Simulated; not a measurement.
A generator proposed this cell of LiSb2.

```xyz
3
Lattice="4.6150 0.0000 0.0000 -2.3075 3.9967 0.0000 0.0000 0.0000 4.6493" Properties=species:S:1:pos:R:3 pbc="T T T"
Li    0.0000    0.0000    2.3247
Sb    0.0000    2.6645    2.3247
Sb    2.3075    1.3322    2.3247
```

The calculation used DFT PBE, scalar-relativistic, plane waves, PAW. Plane waves to 420 eV, a k mesh through Γ of 6×6×4 on the computed 3-atom cell and Gaussian smearing (0.10 eV); no spin polarisation.

The zero of energy is the elements' standard structures at the same level; no fitted shifts are applied.

Task: What does a single point on this coarse mesh give?

Result: The pressure is 16.7 GPa (the mean over three directions, positive in compression), the largest force is 0.00 eV/Å (symmetry fixes the atoms), and the energy is +0.63 eV/atom against the elements. The shortest distance is 2.66 Å.

Task: Is it a good guess?

Result: A rough one: relaxing gains about 0.71 eV/atom (the start's value is from the coarse mesh, so the gain is rough) in 20 ionic steps and ends at −0.08 eV/atom on the finer mesh. The symmetry stays P6/mmm (No. 191). The volume per atom shrinks by 7.0 %, from 28.6 to 26.6 Å³. The shortest distance goes from 2.66 Å (Li–Sb and Sb–Sb) to 3.09 Å (Li–Li and Sb–Sb). The ratio c/a of the conventional cell changes by a factor of 0.56. Conventional cell: a = 5.460 Å, c = 3.088 Å. Around Li lie 2 Li at 3.09 Å and 6 Sb at 3.15 Å; around Sb lie 5 Sb at 3.09–3.15 Å and 3 Li at 3.15 Å.

The last run used a 12×12×16 mesh (in the run's order of axes) for its 3-atom cell and Gaussian smearing of 0.10 eV. Spin–orbit coupling, which can matter for Sb, is left out. The relaxation can't lower the symmetry of the start, and the grade says only how near the guess is to its own end. A structure relaxed within its symmetry needn't be a true minimum. Another cell of LiSb2 relaxed alike, in I4/mcm, lies 59 meV/atom lower, so this cell isn't the stable form at this level.

Wall-clock times, where recorded: PBE single point (3 atoms), 2.3 s; PBE cell relaxation (4 runs, 3 to 6 atoms), 12 s to 3.3 min each. They ran on one thread of Arm Neoverse V1. Launch command: `dft run input.yaml --threads 1 --pin off --max-ram 2560MiB --backend cpu --events-out ev --progress --plain --runs-dir out`. This isn't a like-for-like benchmark. The hosts were shared, so the times are rough. The program was a development build.
